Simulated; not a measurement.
**Pd, dhcp: geometry optimisation**

Method: DFT, PBE, plane waves (420 eV) with PAW, scalar-relativistic.

k-point mesh 13×13×4, Fermi-Dirac smearing 0.1 eV, no spin polarisation. Cell and atoms relax.

Starting structure:

```yaml
crystal:
  lattice:
    - [2.7505001182, 0.0, 0.0]
    - [-1.3752500591, 2.3820029755, 0.0]
    - [0.0, 0.0, 8.9831333861]
  atoms:
    - { symbol: Pd, position: [0.0, 0.0, 0.0] }
    - { symbol: Pd, position: [0.0, 0.0, 0.5] }
    - { symbol: Pd, position: [0.3333333333, 0.6666666667, 0.25] }
    - { symbol: Pd, position: [0.6666666667, 0.3333333333, 0.75] }
hamiltonian:
  xc: pbe
  pseudopotentials:
    kind: paw
    paw:
      Pd: "pseudopotentials/Pd.paw"
basis:
  ecutwfc: 420
  fft_grid_basis: typed
kpoints:
  mp_grid: { grid: [13, 13, 4], shift: [0, 0, 0] }
magnetization:
  spin_polarized: false
scf:
  occupations: { method: fermi_dirac, width: 0.1 }
relax:
  max_steps: 60
  f_tol: 0.01
  cell: {}
```

Task: The pressure at the start is 8.4 GPa. By how much does the volume change?

Result: From 14.71 to 15.39 Å³ per atom, 4.6 %. The final cell has a = 2.784 Å, c = 9.175 Å (c/a = 3.296).

Task: How much energy does the relaxation gain?

Result: 17.3 meV per atom.

Time and hardware: the PBE relaxation behind this (4 atoms in its input) needed 66 s of wall time on one thread (processor not recorded). The program was a development build.
